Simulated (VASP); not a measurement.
# LuBi2ClO4: single point with PBE

LuBi2ClO4:

```
Cl Lu O Bi
1.0
     3.85399   -0.02705    0.07512
    -0.02705    3.92200    0.03659
     0.17400    0.08476    8.94266
Cl Lu O Bi
1 1 4 2
Direct
  0.94334 0.96863 0.49703
  0.02259 0.00838 0.98139
  0.48377 0.03108 0.85049
  0.96159 0.52123 0.83973
  0.51300 0.95881 0.14234
  0.00839 0.51198 0.14684
  0.47093 0.53686 0.72414
  0.50893 0.47856 0.27599
```

The cell was built by a generator and needn't be a form met in nature.

```yaml
Program: VASP 6.6.1
Task: single point
Functional: PBE
Potentials_or_basis: VASP PAW PBE potentials, release 64 (Cl, Lu, O, Bi_d)
Cutoff: 520 eV
k_mesh: 4 × 4 × 2
Occupations: fermi-dirac, width 0.1 eV
Spin: no spin polarisation
Dipole_correction: no
Further_INCAR_settings: ALGO = Fast; EDIFF = 1e-06; NBANDS = 53
```

```
Pressure               : 2.2 GPa
Largest force          : 3.283 eV/Å
Band gap on the k mesh : 0.81 eV, indirect (least direct gap 1.44 eV)
```

Forces on the atoms (eV/Å):
```
Cl   0.186  0.109  0.175
Lu  -1.712 -0.059  2.801
O    0.890 -0.210 -1.237
O    0.302  0.086  0.621
O   -0.223  1.062  0.362
O    0.267 -0.920 -0.239
Bi   0.503 -0.017 -1.396
Bi  -0.214 -0.051 -1.087
```

Stress tensor (GPa, compression positive):
```
 5.11  1.23 -3.73
 1.23 -1.06 -0.67
-3.73 -0.67  2.65
```

Levels at points of the mesh, in eV from the valence-band top:
```csv
k point,band 40,band 41,band 42,band 43,band 44,band 45,band 46,band 47
"(0.00, 0.00, 0.00)",-1.01,-0.83,-0.67,-0.63,0.81,3.29,4.67,4.96
"(0.50, 0.00, 0.00)",-1.67,-1.29,-1.14,-0.64,2.67,4.02,4.45,4.84
"(0.00, 0.50, 0.00)",-1.53,-1.37,-1.07,-0.64,2.50,3.85,4.75,4.94
"(0.50, 0.50, 0.00)",-1.87,-1.60,-0.61,0.00,3.08,3.52,3.88,4.14
"(0.00, 0.00, 0.50)",-1.04,-0.89,-0.80,-0.65,1.22,2.79,4.71,5.00
"(0.50, 0.00, 0.50)",-1.87,-1.51,-1.27,-0.53,3.37,4.13,4.20,4.70
"(0.00, 0.50, 0.50)",-1.56,-1.44,-1.39,-0.52,3.20,3.80,4.27,4.87
"(0.50, 0.50, 0.50)",-1.86,-1.57,-0.61,0.00,2.91,3.33,4.33,4.41
```

Run time: 8.2 min on 1 thread of Intel(R) Xeon(R) 6975P-C (Granite Rapids), with other jobs on the host, peak memory 0.35 GiB.

Caveat: spin-orbit coupling is left out, which as a rule narrows the gap of such compounds by several tenths of an eV; forces of over 1 eV/Å show positions far from the minimum, so gaps and moduli don't describe the material at rest. Expect the measured gap to be larger: semilocal functionals such as PBE lack the derivative discontinuity.
